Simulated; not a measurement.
**Competing defect configurations in rocksalt NaH, charge 0**

Calculated with an electronic-structure code (density functional theory, PAW, plane waves); no spin–orbit coupling unless a column names it. Supercell H30Li2Na32, charge 0, a = 9.586 Å, b = 9.586 Å, c = 9.586 Å, α = 90.00°, β = 90.00°, γ = 90.00°, the single k point (¼, ¼, ¼) without its symmetry partners. All starts hold the same atoms, so total energies compare directly. Each was relaxed with PBEsol in a fixed cell; other functionals are single points on PBEsol atoms.

Starts (places in fractions of the cell):
- start 1: Li started on a H site and Li started on a H site, 3.39 Å apart on the ideal sites at (0.250, 0.500, 0.500; 0.000, 0.250, 0.500)
- start 2: Li started on a H site and Li started on a H site, 5.87 Å apart on the ideal sites at (0.250, 0.500, 0.500; 0.000, 0.250, 0.000)
- start 3: Li started on a H site and Li started on a H site, 8.30 Å apart on the ideal sites at (0.250, 0.500, 0.500; 0.750, 0.000, 0.000)
- start 4: Li started on a H site and Li started on a H site, 4.79 Å apart on the ideal sites at (0.250, 0.500, 0.500; 0.250, 0.000, 0.500)

Question: Which start is likely to end lowest, and by about how much?

Answer: PBEsol: start 3, by 0.02 eV over the next; r²SCAN: start 1, by 0.10 eV over the next.

```tsv
start	PBEsol energy above the lowest (eV)	r²SCAN energy above the lowest (eV)	moment (μB; PBEsol, r²SCAN)	nearest atoms at the end (Å)
start 1	0.02	0.00	0 (no spin)	H 1.86, H 1.86, Na 2.45, Na 2.46
start 2	0.04	0.13	0 (no spin)	H 1.81, H 1.83, H 1.87, Na 2.47
start 3	0.00	0.10	0 (no spin)	H 1.83, H 1.83, H 1.83, Na 2.47
start 4	0.12	0.20	0 (no spin)	H 1.86, H 1.86, H 1.91, Na 2.48
```

The functionals order the lowest ends differently, within small differences. By r²SCAN the Boltzmann weight of the second against the lowest is about 0.3 at 1000 K, before site counts and vibrations. In start 4 the two lie half a cell apart, so each meets a partner on both sides. In start 1, start 2, start 3, start 4 an atom moved over 1.2 Å, so the end is another structure than the start's name says.

Nearest atoms count from the first placed atom, else from the first vacant site. Each end is a point of small forces, not tested as a minimum, and a lower structure may exist that no start reached.

Cost: 8 timed runs behind this (inputs of 64 atoms) needed 12 s to 1.7 min of wall time each (median 35 s), on 8 threads of various AMD EPYC and Intel Xeon processors. Among them: r2SCAN single point (4 runs), 12 to 23 s each; PBEsol relaxation (3 runs), 47 to 67 s each. Launch command: `dft run in.yaml --threads 8 --pin off --max-ram 13300MiB --runs-dir r --events-out ev --progress --plain`. The times give a sense of scale, and aren't a controlled comparison. The hosts were shared with other jobs. The program was a development build.
